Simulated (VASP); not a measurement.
# V: Hubbard U by linear response

V, Im-3m (no. 229), 8 atoms in the cell. PBE, linear-response Hubbard U; PAW potentials V_sv (PBE set).

Shifted element: V; Shifted shell (l): 2; Cell repeated: 2 × 2 × 2; Shifts (eV): -0.2, 0.2; Shifts on single spins too: yes.

## Input

INCAR.step1:
```
  PREC = Accurate
  ENCUT = 450
  EDIFF = 1E-7
  NELM = 200
  ALGO = Normal
  ISMEAR = 1
  SIGMA = 0.1
  LREAL = F
  LASPH = T
  LMAXMIX = 4
  LORBIT = 11
  LWAVE = T
  LCHARG = T
  GGA = PE
  ISPIN = 2
  MAGMOM = 2.5 2.5 2.5 2.5 2.5 2.5 2.5 2.5
  AMIX = 0.2
  BMIX = 1E-4
  AMIX_MAG = 0.8
  BMIX_MAG = 1E-4
```

INCAR.step2, as INCAR.step1 but for:
```
- LWAVE = T
- LCHARG = T
+ LWAVE = F
+ LCHARG = F
+ LDAU = T
+ LDAUTYPE = 3
+ LDAUL = 2 -1
+ LDAUU = -0.2 0
+ LDAUJ = -0.2 0
+ LDAUPRINT = 1
+ ISTART = 1
+ ICHARG = 11
```

INCAR.step3, as INCAR.step2 but for:
```
- ICHARG = 11
+ ICHARG = 1
```

INCAR.step4, as INCAR.step3 but for:
```
- LDAUU = -0.2 0
- LDAUJ = -0.2 0
- ICHARG = 1
+ LDAUU = 0.2 0
+ LDAUJ = 0.2 0
+ ICHARG = 11
```

INCAR.step5, as INCAR.step4 but for:
```
- ICHARG = 11
+ ICHARG = 1
```

INCAR.step6, as INCAR.step5 but for:
```
- LDAUU = 0.2 0
- LDAUJ = 0.2 0
- ICHARG = 1
+ LDAUU = -0.2 0
+ LDAUJ = 0 0
+ ICHARG = 11
```

INCAR.step7, as INCAR.step6 but for:
```
- ICHARG = 11
+ ICHARG = 1
```

INCAR.step8, as INCAR.step7 but for:
```
- LDAUU = -0.2 0
- ICHARG = 1
+ LDAUU = 0.2 0
+ ICHARG = 11
```

INCAR.step9, as INCAR.step8 but for:
```
- ICHARG = 11
+ ICHARG = 1
```

INCAR.step10, as INCAR.step9 but for:
```
- LDAUU = 0.2 0
- LDAUJ = 0 0
- ICHARG = 1
+ LDAUU = 0 0
+ LDAUJ = -0.2 0
+ ICHARG = 11
```

INCAR.step11, as INCAR.step10 but for:
```
- ICHARG = 11
+ ICHARG = 1
```

INCAR.step12, as INCAR.step11 but for:
```
- LDAUJ = -0.2 0
- ICHARG = 1
+ LDAUJ = 0.2 0
+ ICHARG = 11
```

INCAR.step13, as INCAR.step12 but for:
```
- ICHARG = 11
+ ICHARG = 1
```

KPOINTS:
```
k-points
0
Gamma
  6 6 6
```

POSCAR:
```
V
1.0
   -3.0287000000      3.0287000000      3.0287000000
    3.0287000000     -3.0287000000      3.0287000000
    3.0287000000      3.0287000000     -3.0287000000
V V
1 7
Direct
    0.0000000000      0.0000000000      0.0000000000
    0.0000000000      0.0000000000      0.5000000000
    0.0000000000      0.5000000000      0.0000000000
    0.0000000000      0.5000000000      0.5000000000
    0.5000000000      0.0000000000      0.0000000000
    0.5000000000      0.0000000000      0.5000000000
    0.5000000000      0.5000000000      0.0000000000
    0.5000000000      0.5000000000      0.5000000000
```

Commands (each step's output is kept before the next begins):
```
cat potpaw_PBE.64/V_sv/POTCAR potpaw_PBE.64/V_sv/POTCAR > POTCAR
cp INCAR.step1 INCAR
mpirun -np 4 vasp_std > vasp.out
cp CHGCAR CHGCAR.0
cp WAVECAR WAVECAR.0
cp INCAR.step2 INCAR
mpirun -np 4 vasp_std > vasp.out
cp CHGCAR.0 CHGCAR
cp WAVECAR.0 WAVECAR
cp INCAR.step3 INCAR
mpirun -np 4 vasp_std > vasp.out
cp CHGCAR.0 CHGCAR
cp WAVECAR.0 WAVECAR
cp INCAR.step4 INCAR
mpirun -np 4 vasp_std > vasp.out
cp CHGCAR.0 CHGCAR
cp WAVECAR.0 WAVECAR
cp INCAR.step5 INCAR
mpirun -np 4 vasp_std > vasp.out
cp CHGCAR.0 CHGCAR
cp WAVECAR.0 WAVECAR
cp INCAR.step6 INCAR
mpirun -np 4 vasp_std > vasp.out
cp CHGCAR.0 CHGCAR
cp WAVECAR.0 WAVECAR
cp INCAR.step7 INCAR
mpirun -np 4 vasp_std > vasp.out
cp CHGCAR.0 CHGCAR
cp WAVECAR.0 WAVECAR
cp INCAR.step8 INCAR
mpirun -np 4 vasp_std > vasp.out
cp CHGCAR.0 CHGCAR
cp WAVECAR.0 WAVECAR
cp INCAR.step9 INCAR
mpirun -np 4 vasp_std > vasp.out
cp CHGCAR.0 CHGCAR
cp WAVECAR.0 WAVECAR
cp INCAR.step10 INCAR
mpirun -np 4 vasp_std > vasp.out
cp CHGCAR.0 CHGCAR
cp WAVECAR.0 WAVECAR
cp INCAR.step11 INCAR
mpirun -np 4 vasp_std > vasp.out
cp CHGCAR.0 CHGCAR
cp WAVECAR.0 WAVECAR
cp INCAR.step12 INCAR
mpirun -np 4 vasp_std > vasp.out
cp CHGCAR.0 CHGCAR
cp WAVECAR.0 WAVECAR
cp INCAR.step13 INCAR
mpirun -np 4 vasp_std > vasp.out
```

## Result

- U (eV): 5.0
- U from spin-resolved response (eV): 5.3
- J from spin-resolved response (eV): 0.5
- Bare response (electrons/eV): 1.333
- Relaxed response (electrons/eV): 0.172

Electrons in the shifted shell, density kept fixed:

| Shift (eV) | Electrons |
|---|---|
| -0.20 | 2.790 |
| 0.00 | 3.052 |
| 0.20 | 3.323 |

Electrons in the shifted shell, density relaxed:

| Shift (eV) | Electrons |
|---|---|
| -0.20 | 3.018 |
| 0.00 | 3.052 |
| 0.20 | 3.087 |

Limits: The slopes are limited by the printed digits (0.001 electrons) and by how far each density was converged; images of the shifted atom lie 5.2 Å apart, and larger cells weren't run; one step of the last printed digit moves U by about 0.1 eV.

VASP 6.6.1 took 399 s on 4 cores (Intel Xeon Platinum 8488C (Sapphire Rapids)), a shared host.
